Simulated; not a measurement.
**Na started on an In site in bixbyite In2O3, 80 atoms, charge 0 (first site at 0.534, 0.500, 0.250 in fractions of the cell)**

All numbers come from an electronic-structure code (PAW, plane waves, no spin–orbit coupling) at the single k point (¼, ¼, ¼) without its symmetry partners. The atoms were relaxed with PBEsol in a fixed cell; other functionals are single points on those atoms unless said otherwise. The valence top and gap of the host come from its small cell on a dense mesh, with the band extrema sought between the mesh points, lined up by the mean potential, PBEsol gap 1.04 eV, r²SCAN gap 1.65 eV.

Relaxed structure:

```
In O Na
1.0
    10.16144    0.00000    0.00000
     0.00000   10.16144    0.00000
     0.00000    0.00000   10.16144
In O Na
31 48 1
Cartesian
  2.5369 2.5405 2.5372
  4.7408 10.1606 2.5402
  0.3373 10.1594 7.6192
  2.5406 4.7261 0.0028
  7.6153 0.3404 0.0025
  10.1572 2.5427 4.7326
  10.1572 7.6167 0.3439
  0.3441 5.0768 2.5411
  2.5363 0.3488 5.0793
  5.0778 2.5514 0.3449
  7.6055 5.4420 0.0086
  2.5380 9.8085 10.1570
  5.0903 2.5352 5.4148
  5.4240 10.1593 7.6180
  9.8174 10.1596 2.5399
  7.6134 2.5464 2.5457
  7.6045 4.7254 5.0631
  2.5400 5.4298 5.0742
  10.1517 7.6227 5.4210
  10.1530 2.5313 9.8229
  2.5373 7.6174 2.5416
  5.0807 7.6064 4.7341
  2.5377 2.5369 7.6095
  4.7233 5.0788 7.6183
  7.6093 7.6180 7.6103
  2.5396 7.6206 7.6260
  7.6139 7.6114 2.5397
  7.6087 2.5392 7.6245
  9.8172 5.0815 7.6182
  7.6170 9.8189 5.0775
  5.0924 7.6227 9.8180
  3.9613 1.5640 3.8789
  6.2894 3.4268 3.9501
  1.1105 1.5660 6.2759
  3.8235 3.8935 1.5122
  3.8243 6.2628 3.5647
  6.2753 1.1056 1.5667
  1.5698 3.8802 3.9667
  3.5071 3.8808 6.1891
  1.5683 6.2757 1.1117
  1.0832 3.5046 1.2002
  1.2029 1.1188 3.5043
  3.5144 1.1744 1.1143
  6.2954 6.7329 1.1253
  3.9622 8.5923 1.1968
  8.6079 8.9687 1.1144
  6.7256 3.7885 0.9984
  8.9613 1.1231 8.5926
  6.6551 1.1880 6.2143
  8.6101 1.1879 3.9658
  3.8825 1.1175 6.6421
  9.0420 3.5116 6.2878
  9.0395 1.5605 1.2018
  8.9785 3.9628 3.5119
  8.9809 6.1979 1.5661
  1.1115 8.5902 8.9630
  1.1953 6.1980 6.6493
  1.1887 3.9559 8.5923
  1.0851 6.6531 3.8781
  6.2769 9.0576 3.5106
  1.2031 9.0382 1.5713
  3.5136 8.9815 3.9614
  1.5666 8.9623 6.1973
  3.5075 6.2775 9.0488
  3.9576 3.5014 8.9366
  6.1875 1.5641 8.9635
  1.5676 1.1934 9.0401
  9.0431 6.6467 8.9524
  8.9604 9.0400 6.6490
  6.6573 8.9723 9.0230
  6.1880 8.5971 6.2740
  3.9599 6.6572 6.3005
  9.0417 8.5970 3.8795
  6.2737 6.1931 8.5685
  6.2731 3.9643 6.6666
  3.8827 9.0413 8.5942
  8.5947 6.2707 6.1999
  6.7170 6.3692 4.0692
  8.5914 3.8891 9.0441
  5.4218 5.0795 2.5390
```

Chemical potentials μ are those of reference phases of the elements at zero temperature by the same functional (the usual solids, diamond for C, grey Sn, and the molecules H2, N2, O2, F2, Cl2, Br2 and S8).

| functional | E(defect) − E(host) − Σ nμ + q·E_VBM (eV) | monopole (eV) | alignment (eV) | formation energy at E_F = VBM (eV) | moment (μB) | wall time, shared host |
| --- | --- | --- | --- | --- | --- | --- |
| PBEsol | 4.29 | 0.00 | 0.00 | 4.29 | 2.0 | 8.3 s on NVIDIA GB200 (relaxation) |
| r²SCAN | 4.81 | 0.00 | 0.00 | 4.81 | 2.0 | 7.4 s on NVIDIA GB200 |

r²SCAN one-electron levels near the gap (the ten most localised at most), from the host's valence top:

```
level (eV)  spin  filling  atoms sharing it  element of the atom with most weight
     -0.20    up     1.00              37.7                                spread
     -0.06  down     1.00              32.8                                spread
     -0.06    up     1.00              38.3                                spread
     -0.04  down     1.00              36.2                                spread
     -0.02    up     1.00              32.0                                spread
     -0.01  down     1.00              34.6                                spread
      0.03  down     1.00              35.5                                spread
      0.04  down     0.98              28.9                                spread
      0.12  down     0.02              15.1                                     O
      0.15  down     0.00              13.5                                     O
```

PBEsol tends to spread a hole over several anions where a hybrid would trap it on one, and single points on PBEsol atoms lack that distortion.

All elements are taken at their own reference at once; growth conditions shift these energies, within the limits that competing phases set.

One k point and a cell of this size can leave errors of several tenths of an eV in such numbers.
